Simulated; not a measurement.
# NaScSe2 (NaFeO2 type): other levels of theory at one geometry, part 3 of 3

Task: rerun one cell of NaScSe2 (NaFeO2 type) with changes to the functional and spin–orbit coupling, and weigh what each level gives against its time.

unnamed code; DFT at several levels, plane waves, PAW. The steps go on from the part before.

## 6. HSE06

input.yaml reads:

```yaml
crystal:
  lattice:
    - [1.9703425531, 1.1375778034, 6.9617117481]
    - [-1.9703425531, 1.1375778034, 6.9617117481]
    - [0.0, -2.2751556069, 6.9617117481]
  atoms:
    - { symbol: Na, position: [0.5, 0.5, 0.5] }
    - { symbol: Sc, position: [0.0, 0.0, 0.0] }
    - { symbol: Se, position: [0.2606927287, 0.2606927287, 0.2606927287] }
    - { symbol: Se, position: [0.7393072713, 0.7393072713, 0.7393072713] }
basis:
  ecutwfc: 420
  ecutrho_ratio: 4
kpoints:
  mp_grid: { grid: [6, 6, 6] }
hamiltonian:
  xc: hse06
scf:
  occupations: { method: gaussian, width: 0.05 }
output:
  forces: true
  stress: true
  eigenvalues: true
  populations: true
  write_density: true
  write_potential: true
  elf: true
  volumetric_format: npy
```

Run with:

```
$ dft run input.yaml --threads 2 --pin off --max-ram 2662MiB --backend cpu --events-out ev --progress --plain --runs-dir out
```

The program printed:

```text
Warning: output.stress: scf.convergence.dr2_threshold = 1e-7 eV (the SCF's general default) is looser than the 4e-10 eV advised for a printed stress (1e-10 eV for each atom of the cell: 4). What an SCF threshold leaves in a stress goes as its square root, and in the free energy as the threshold itself, and one threshold admits the most on a small cell: of the crystals measured, under no hybrid functional and no lock of the moments, on runs that ended without the residual-converged pass, on stresses that held no estimate of that error, the worst erred by over 100 MPa in a component at 1e-7 eV an atom and by under 5 at 1e-10. Set scf.convergence.dr2_threshold to 4e-10 eV or tighter. The threshold is an SCF's pass mark: one that does not reach it within its budget of iterations ends unconverged, or closes short of it on a stop that the run arms, and scf.convergence.dr2_threshold's page says what that costs each kind of run
Warning: output.stress: scf.exx.energy_threshold = 1e-6 eV is looser than the 4e-8 eV advised for a stress under a hybrid functional (1e-8 eV for each atom of the cell: 4). Every SCF of the exchange loop can meet its threshold on dr2 while the loop round them stops early: no threshold on dr2 bounds what that leaves in the stress. Set scf.exx.energy_threshold to 4e-8 eV or tighter. The threshold is the loop's pass mark: a loop that does not reach it within its budget of cycles ends unconverged, and scf.exx.energy_threshold's page has the law
Warning: RAYON_NUM_THREADS=2 ignored (pool sized by the plan → 2); use --threads N
basis.fft_grid_basis auto: the FFT boxes are laid along the combinations [[1, -1, 0], [0, 1, 0], [0, -1, 1]] of the cell's own vectors, 3.941, 7.324 and 3.941 Å long. The dense box has 27×50×27 points. Along the cell's own vectors, as sized, it would have 50×50×50, 3.43 times as many. Of the 12 symmetry operations that the crystal satisfies within crystal.symmetry.tolerance (time reversal apart; of a slab, those that keep its plane) the dense box along the cell's own vectors carries 12, and the one as laid loses 8 of those. basis.fft_grid_basis: typed keeps the cell's own vectors: state it where this run's energies or levels are differenced outside the engine with another run's, or held beside a run that keeps those vectors. Those combinations have planes normal to reciprocal vector 3, as the cell's own vectors have. Each planar average written beside output.write_density, output.write_potential has a row for each plane of the box: 27. The volumetric files lie along those combinations, not along the cell's own vectors: a cube or XSF file states them, and fields.json those of NumPy files.
Engine: dft, aarch64-unknown-linux-gnu
Pseudopotentials: kind: paw
Pseudopotential: Na, paw, valence charge 9, recommended cutoff 420 eV (normal), Na.paw
Pseudopotential: Sc, paw, valence charge 11, recommended cutoff 420 eV (normal), Sc.paw
Pseudopotential: Se, paw, valence charge 16, recommended cutoff 420 eV (normal), Se.paw
Functional definition: HSE06
  parameter a = 0.25
  parameter omega = 0.11/bohr
  exchange = pbe_x - a*pbe_x_sr(omega) + a*exact_x_sr(omega)
  correlation = pbe_c
Crystal: 4 atoms, lattice volume = 93.625 Å³
Basis set: ecut = 420 eV, 1835 PW (Γ), FFT grids on a1−a2, a2, −a2+a3, exchange–correlation on 54×100×54 points (8 copies of the dense FFT grid, shifted against one another)
Bands: 32, of which v1, the nominal top of the filled ones, is band 26 counted from 1 (25 counted from 0)
Symmetry: 12 space group operations
Space group: R-3m (ITA 166), of the structure as read, at distance tolerance 4.5e-5 Å
k-points: 32 of 216
Non-local potential: Na, projectors of the file, l = 0: 3, l = 1: 2, l = 2: 1
Non-local potential: Sc, projectors of the file, l = 0: 3, l = 1: 2, l = 2: 3, l = 3: 1
Non-local potential: Se, projectors of the file, l = 0: 2, l = 1: 2, l = 2: 3, l = 3: 1
PAW form: soft (Blöchl's): semilocal exchange-correlation on the pseudo side does not see the compensation charge
PAW frozen core: Na, regenerated for the run's functional, and the local potential with it (the file was generated under x = pbe(κ = 0.804, μ = 0.2195149727645171), c = pbe(β = 0.06672455060314922))
PAW frozen core: Sc, regenerated for the run's functional, and the local potential with it (the file was generated under x = pbe(κ = 0.804, μ = 0.2195149727645171), c = pbe(β = 0.06672455060314922))
PAW frozen core: Se, regenerated for the run's functional, and the local potential with it (the file was generated under x = pbe(κ = 0.804, μ = 0.2195149727645171), c = pbe(β = 0.06672455060314922))
PAW one-centre angular grid: Na, 110 points (default); XC on 96 Gauss nodes
PAW one-centre angular grid: Sc, 590 points (default); XC on 64 Gauss nodes
PAW one-centre angular grid: Se, 590 points (default); XC on 64 Gauss nodes
Initial density: superposition of atomic densities (neutral atoms: chi_scale 0, normalization atom), corrected by the library's trained network
Initial wavefunctions: pseudopotential atomic-orbital guess
Functional: x = pbe(κ = 0.804, μ = 0.2195149727645171), c = pbe(β = 0.06672455060314922), warm-up for x = pbe(κ = 0.804, μ = 0.2195149727645171) + 0.25 (exact − pbe) at short range (hse, ω = 0.20786987370883472 Å⁻¹), c = pbe(β = 0.06672455060314922); HSE06 as pw.x's `hse` composes it (authors' and Libxc's form: `xc: wpbeh`)
SCF iter   1: F=—  HF=-14566.741485 eV  |F-HF|=—  |Δ(HF+E_count)|=         —  Δρ=6.74e-4  dr2=4.41e-4  ethr=1.77e-3  ⟨swp⟩=6.4  Hψ=3701  notcnv=0
preconditioner: auto → none  [insulator: Δε(μ)=1.283 eV  Ē_g=7.801 eV  σ=0.050 eV  W_gap=1.00  n_scr=28 (ndim 8)  ℏωp=15.4 eV  f_vac=0.055  D(μ)=0.00/eV (n_scr^D=0)]
SCF iter   2: F=-14566.742253 eV  HF=-14566.742203 eV  |F-HF|=4.95e-5  |Δ(HF+E_count)|=   7.18e-4  Δρ=3.05e-4  dr2=6.38e-5  ethr=8.48e-7  ⟨swp⟩=4.1  Hψ=3390  notcnv=0
SCF 1 stopped early in 2 iterations: F = -14566.742253 eV  dr2 = 6.38e-5
Initial density: handed on by an earlier stage of this run
Initial wavefunctions: those handed on with the density
Functional: x = pbe(κ = 0.804, μ = 0.2195149727645171) + 0.25 (exact − pbe) at short range (hse, ω = 0.20786987370883472 Å⁻¹), c = pbe(β = 0.06672455060314922); HSE06 as pw.x's `hse` composes it (authors' and Libxc's form: `xc: wpbeh`)
Exchange kernel: α = 0.2500, screened, ω = 0.2079 Å⁻¹, Wigner–Seitz truncation, v(0) = 1046.7426 eV·Å³, q-mesh 6×6×6, nearest image of the exchange supercell L = 23.64 Å, pair-density grid 24×48×24, without the augmentation charges, whose exchange is taken in its separable form by FFT convolution over the k-point mesh (the finest that the files' search goes to), smooth part of the exact exchange by density-matrix convolution
Frozen-core exchange: fock
SCF iter   1: F=—  HF=-14570.710812 eV  |F-HF|=—  |Δ(HF+E_count)|=         —  Δρ=1.17e-2  dr2=3.08e-1  ethr=1.23e-6  ⟨swp⟩=9.2  Hψ=4913  notcnv=1
preconditioner: auto → none  [insulator: Δε(μ)=2.567 eV  Ē_g=9.727 eV  σ=0.050 eV  W_gap=1.00  n_scr=28 (ndim 8)  ℏωp=15.4 eV  f_vac=0.055  D(μ)=0.00/eV (n_scr^D=0)]
SCF iter   2: F=—  HF=-14570.675769 eV  |F-HF|=—  |Δ(HF+E_count)|=   3.50e-2  Δρ=9.43e-3  dr2=2.80e-1  ethr=1.23e-6  ⟨swp⟩=5.1  Hψ=4299  notcnv=0
SCF iter   3: F=—  HF=-14570.621482 eV  |F-HF|=—  |Δ(HF+E_count)|=   5.43e-2  Δρ=1.99e-3  dr2=6.54e-3  ethr=1.23e-6  ⟨swp⟩=5.0  Hψ=3883  notcnv=0
SCF iter   4: F=—  HF=-14570.636381 eV  |F-HF|=—  |Δ(HF+E_count)|=   1.49e-2  Δρ=1.36e-3  dr2=2.10e-3  ethr=1.23e-6  ⟨swp⟩=4.0  Hψ=3236  notcnv=0
SCF iter   5: F=—  HF=-14570.635771 eV  |F-HF|=—  |Δ(HF+E_count)|=   6.10e-4  Δρ=5.47e-4  dr2=1.74e-4  ethr=1.23e-6  ⟨swp⟩=3.0  Hψ=2510  notcnv=0
SCF iter   6: F=—  HF=-14570.636009 eV  |F-HF|=—  |Δ(HF+E_count)|=   2.38e-4  Δρ=1.74e-4  dr2=5.56e-5  ethr=2.70e-7  ⟨swp⟩=3.6  Hψ=2243  notcnv=0  defer=1
iter 7 solved again at ethr=7.13e-10 eV; its pass at ethr=1.00e-7 eV (dr2=3.71e-7 eV) is discarded
SCF iter   7: F=-14570.635997 eV  HF=-14570.635997 eV  |F-HF|=3.26e-8  |Δ(HF+E_count)|=   1.18e-5  Δρ=2.20e-5  dr2=7.64e-7  ethr=7.13e-10  ⟨swp⟩=4.3  Hψ=5129  notcnv=0  defer=3
SCF 2 stopped early in 7 iterations: F = -14570.635997 eV  dr2 = 7.64e-7
  Residual-converged pass: ⟨swp⟩=3.0  Hψ=2165  notcnv=0  max |occ|·‖R‖ = 6.5e-6 eV (tolerance 6.7e-6 eV)  dr2=7.63e-7  dr2_onsite=5.29e-8  max |Δocc| = 7.7e-224
hybrid outer 1: dexx = +1.774e-2 eV, tail = 1.11e-4 eV
Exchange kernel: α = 0.2500, screened, ω = 0.2079 Å⁻¹, Wigner–Seitz truncation, v(0) = 1046.7426 eV·Å³, q-mesh 6×6×6, nearest image of the exchange supercell L = 23.64 Å, pair-density grid 24×48×24, without the augmentation charges, whose exchange is taken in its separable form by FFT convolution over the k-point mesh (the finest that the files' search goes to), smooth part of the exact exchange by density-matrix convolution
Frozen-core exchange: fock
SCF iter   1: F=—  HF=-14570.636104 eV  |F-HF|=—  |Δ(HF+E_count)|=         —  Δρ=6.33e-5  dr2=2.26e-6  ethr=1.07e-6  ⟨swp⟩=5.1  Hψ=2345  notcnv=0
preconditioner: auto → none  [insulator: Δε(μ)=2.231 eV  Ē_g=9.346 eV  σ=0.050 eV  W_gap=1.00  n_scr=28 (ndim 8)  ℏωp=15.4 eV  f_vac=0.063  D(μ)=0.00/eV (n_scr^D=0)]
SCF iter   2: F=—  HF=-14570.636104 eV  |F-HF|=—  |Δ(HF+E_count)|=   3.17e-7  Δρ=2.52e-5  dr2=5.10e-7  ethr=4.08e-9  ⟨swp⟩=4.0  Hψ=3082  notcnv=0
SCF iter   3: F=—  HF=-14570.636104 eV  |F-HF|=—  |Δ(HF+E_count)|=   5.99e-8  Δρ=8.69e-6  dr2=1.32e-7  ethr=7.10e-10  ⟨swp⟩=3.0  Hψ=2024  notcnv=0
SCF iter   4: F=—  HF=-14570.636105 eV  |F-HF|=—  |Δ(HF+E_count)|=   8.60e-7  Δρ=6.88e-6  dr2=4.40e-8  ethr=4.77e-11  ⟨swp⟩=4.8  Hψ=3767  notcnv=0  defer=4
SCF iter   5: F=—  HF=-14570.636105 eV  |F-HF|=—  |Δ(HF+E_count)|=   1.63e-8  Δρ=8.91e-7  dr2=1.58e-9  ethr=4.77e-11  ⟨swp⟩=3.0  Hψ=2331  notcnv=0
SCF iter   6: F=-14570.636105 eV  HF=-14570.636105 eV  |F-HF|=7.29e-10  |Δ(HF+E_count)|=   1.19e-8  Δρ=9.16e-7  dr2=1.07e-9  ethr=1.07e-12 (applied; sched 1.00e-12)  ⟨swp⟩=4.8  Hψ=3024  notcnv=0
SCF 3 converged in 6 iterations: F = -14570.636105 eV  dr2 = 1.07e-9
  Residual-converged pass: ⟨swp⟩=2.0  Hψ=1728  notcnv=0  max |occ|·‖R‖ = 5.8e-7 eV (tolerance 6.3e-7 eV)  dr2=1.07e-9  dr2_onsite=7.05e-11  max |Δocc| = 3.0e-225
hybrid outer 2: dexx = +1.098e-6 eV, tail = 3.62e-8 eV, Δε = 3.16e-3 eV (about 9.58e-5 eV left of the loop's levels), ΔF = 5.79e-3 eV/Å (tail 8.10e-4)
hybrid SCF converged: 2 outer / 13 inner (+2 warm-up), last move |dexx| = 1.10e-6 eV, tail = 3.62e-8 eV
Stability not checked: this state was not tested for a lower state beside it, because the functional holds exact exchange (a hybrid, or Hartree-Fock), whose exchange loop this test does not read (fock_operator; see scf.lower_state_search)
Free energy (F): -14570.636105 eV
Frozen-core exchange: fock
Harris-Foulkes:  -14570.636105 eV  (|F-HF|=7.29e-10)
Internal energy: -14570.636105 eV  (E = F + TS)
E sigma→0 (E₀):  -14570.636105 eV
Fermi energy:    7.614546 eV
--- Per-component energies (eV) ---
  E_band       = -1296.861689
  E_kinetic    = 619.830969
  E_local      = -7123.045773  (includes V_loc(G=0)·N_el)
  E_nonlocal   = -1001.411155
  E_hartree    = 3224.567729
  E_xc         = -285.372500
  E_vxc        = -303.661189  (∫ρ·V_xc dr)
  E_exx        = -213.517495  (= α·E_x^exact, valence–valence)
  E_paw        = -4894.281279  (= ΣΔE_a)
  E_vpaw       = 489.324806  (= ΣTr[D̂ρ^β])
  E_aug_tail   = -0.001242  (compensation charges beyond the density's cutoff)
  E_ewald      = -4895.066897
  E_core_change = -2.338461  (= ΣΔE_core)
  E_smearing   = -0.000000  (= −TS)
  E_closure    = 0.000000  (closes the sum)
  Σ components = -14570.636105   (vs F -14570.636105, Δ=0.00e0)
--- Forces (eV/Å), atoms counted from 1 ---
  atom   1  Na     0.00000000     0.00000000    -0.00000000
  atom   2  Sc     0.00000000     0.00000000     0.00000000
  atom   3  Se     0.00000000    -0.00000000     0.08655557
  atom   4  Se     0.00000000     0.00000000    -0.08655557
  max |Σ_I F_I| component: 2.89e-19 eV/Å
--- Stress (GPa, compression-positive) ---
       -0.850096       0.000000       0.000000
        0.000000      -0.850096       0.000000
        0.000000       0.000000      -0.942819
  P = ⅓ Tr σ = -0.8810 GPa (-8.810 kbar)
--- Band table (eV; the first three rows and the last of 32) ---
  k-point 0: bands = ["-48.9610", "-47.1738", "-43.4926", "-43.4926", "-43.4925", "-43.4925", "-43.4875", "-43.4875", "-43.4872", "-43.4872", "-43.4871", "-43.4870", "-24.1972", "-24.1523", "-24.1523", "-19.1311", "-19.1311", "-19.1297", "-7.2254", "-6.2674", "2.1448", "4.6559", "4.6559", "6.0301", "6.4995", "6.4995", "9.5461", "9.5461", "9.7764", "10.7875", "11.4870", "11.4870"]
  k-point 1: bands = ["-48.9608", "-47.1729", "-43.4926", "-43.4926", "-43.4925", "-43.4923", "-43.4875", "-43.4874", "-43.4872", "-43.4871", "-43.4870", "-43.4870", "-24.1938", "-24.1696", "-24.1563", "-19.1355", "-19.1321", "-19.1286", "-7.0199", "-6.2264", "2.4718", "4.0029", "4.6756", "5.0798", "6.0432", "6.0740", "9.4600", "10.0064", "10.0081", "10.8192", "11.3303", "12.0685"]
  k-point 2: bands = ["-48.9605", "-47.1710", "-43.4926", "-43.4925", "-43.4924", "-43.4919", "-43.4875", "-43.4873", "-43.4872", "-43.4870", "-43.4869", "-43.4868", "-24.2042", "-24.1866", "-24.1642", "-19.1442", "-19.1340", "-19.1263", "-6.5521", "-6.1493", "2.8851", "3.3143", "3.5793", "4.6871", "5.3375", "5.4178", "9.1627", "10.4390", "10.5989", "10.9815", "11.4121", "13.0167"]
  k-point 31: bands = ["-48.9610", "-47.1738", "-43.4926", "-43.4926", "-43.4925", "-43.4925", "-43.4875", "-43.4875", "-43.4872", "-43.4872", "-43.4871", "-43.4870", "-24.1972", "-24.1523", "-24.1523", "-19.1311", "-19.1311", "-19.1299", "-7.1058", "-6.4340", "3.0305", "4.4308", "4.6992", "4.6992", "6.4020", "6.4020", "9.5542", "9.5542", "9.9186", "11.5957", "11.5957", "12.3187"]
--- Löwdin populations: 4 sites ---
  site symbol       q [e]
     0     Na      8.3235
     1     Sc      9.9919
     2     Se     16.7781
     3     Se     16.7781
  spilling = 0.002468 (of n_electrons = 52.000000)
```

Wall time 2.3 min (2 threads of Arm Neoverse V2, shared host); peak memory 2.2 GiB.

This gives: volume 23.406 Å³/atom, pressure -0.88 GPa, mesh gap 2.23 eV.

Axes a, b and c in the maps are those of this run's conventional cell (a, b, c = 3.941, 3.941, 20.885 Å).

Density in a lattice plane of the grid's cell (edges 3.94 and 20.89 Å, at 0.000 of the third edge), which holds Na and Sc and Se.

Ten even steps from '0' (0.02 e/Å³) to '9' (28.46 e/Å³):
```
000000
000000
000000
000000
900000
000000
000000
000000
000000
700000
000000
000000
000000
000000
900000
000000
000000
000000
000000
200000
```
Columns run along the first of these edges and rows up along the second, over one cell in 6 and 20 even steps from the bottom left corner. Atoms in the plane (fractional): Na at (1.00, 0.50), Sc at (0.00, 0.00), Se at (1.00, 0.26), Se at (0.00, 0.74).

ELF in the same plane.

Values, 12 rows by 6 columns:
```
0.04 0.26 0.71 0.75 0.71 0.25
0.21 0.09 0.01 0.01 0.01 0.09
0.21 0.75 0.69 0.09 0.69 0.75
0.48 0.31 0.06 0.05 0.06 0.31
0.03 0.19 0.70 0.80 0.70 0.19
0.15 0.56 0.01 0.04 0.01 0.56
0.03 0.19 0.70 0.80 0.70 0.19
0.48 0.31 0.06 0.05 0.06 0.31
0.21 0.75 0.69 0.09 0.69 0.75
0.21 0.09 0.01 0.01 0.01 0.09
0.04 0.25 0.71 0.75 0.71 0.26
0.00 0.70 0.06 0.16 0.06 0.70
```
Columns run along the first of these edges and rows up along the second, over one cell in 6 and 12 even steps from the bottom left corner. Atoms in the plane (fractional): Na at (1.00, 0.50), Sc at (0.00, 0.00), Se at (1.00, 0.26), Se at (0.00, 0.74).

Both are smooth fields of the valence electrons: close to the nuclei they are not physical.

Maxima of ELF outside the ion cores: 0.84 beside Se, off the lines to its neighbours, 0.9 Å from Se; 0.83 on the Se–Sc line, 1.0 Å from Se.

## 7. All levels side by side

What follows sums up all 3 parts.

| level | mesh | gap on the mesh (eV) | gap less HSE06's (eV) | pressure (GPa) | time |
| --- | --- | --- | --- | --- | --- |
| PBE | 10×10×10 | 1.29 | -0.94 | 0.0 | 52 s* |
| LDA | 10×10×10 | 1.17 | -1.06 | -4.3 | 9.5 s |
| PBEsol | 10×10×10 | 1.23 | -1.00 | -2.2 | 9.8 s |
| PBE+SOC | 10×10×10 | 1.15 | -1.08 | 0.0 | 93 s* |
| r²SCAN | 10×10×10 | 1.67 | -0.56 | -0.9 | 29 s |
| HSE06 | 6×6×6 | 2.23 | 0 | -0.9 | 2.3 min |

Times are on 2 threads of Arm Neoverse V2, shared host. * Includes bands or densities of states.

The pressure runs from -4.3 GPa (LDA) to 0.0 GPa (PBE+SOC); a negative pressure means that level wants a smaller cell, a positive one a larger cell. The gap is widest with HSE06 (2.23 eV) and narrowest with PBE+SOC (1.15 eV). Spin–orbit coupling alone moves the gap by -0.14 eV. Taking HSE06 as the top rung, r²SCAN comes nearest in gap (-0.56 eV) at 57 s of CPU time against 4.4 min; the meshes differ, and the hybrid has no spin–orbit coupling. Total energies of different levels have different zeros and can't be compared.
